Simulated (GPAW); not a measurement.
The system is TiTe.

```
Ti Te
1.0
     0.00000    3.31060    3.31060
     3.31060    0.00000    3.31060
     3.31060    3.31060    0.00000
Ti Te
1 1
Direct
  0.00000 0.00000 0.00000
  0.25000 0.25000 0.25000
```

The cell comes from a database or a generator and needn't be the stable form of this composition.

| Property | Result |
| --- | --- |
| Program | GPAW 26.7.0 |
| Task | single point |
| Functional | PBE |
| Potentials or basis | GPAW PAW data sets (gpaw-data 1.2.1) |
| Cutoff | 600 eV |
| Basis | pw |
| k mesh | 7 × 7 × 7 |
| Occupations | fermi-dirac, width 0.05 eV |
| Spin | no spin polarisation |

On this cell: pressure -6.5 GPa; largest force zero by symmetry; band gap on the k mesh none (metal or under the smearing width).

The same run follows on a disturbed copy (atoms moved at random, drawn with an rms of 0.05 Å):

```
Ti Te
1.0
     0.00000    3.31060    3.31060
     3.31060    0.00000    3.31060
     3.31060    3.31060    0.00000
Ti Te
1 1
Direct
  0.00225 0.99972 0.00133
  0.24334 0.24274 0.26456
```

Problem. What does the disturbed cell give?

Solution. The energy (extrapolated to zero smearing) moves by +3.2 meV/atom; pressure -6.5 GPa; largest force 0.223 eV/Å; band gap on the k mesh none (metal or under the smearing width).

Forces in eV/Å, atoms in the order of the input:
```
Ti   0.085  0.065 -0.195
Te  -0.085 -0.065  0.195
```

Stress tensor (GPa, compression positive):
```
-6.45  0.55 -0.17
 0.55 -6.45 -0.23
-0.17 -0.23 -6.48
```

Timing: of two timed runs behind this (PBE single point; inputs of 2 atoms), the shorter took 23 s of wall time and the longer 2.8 min, on one thread of Arm Neoverse V1. The hosts were shared with other jobs.
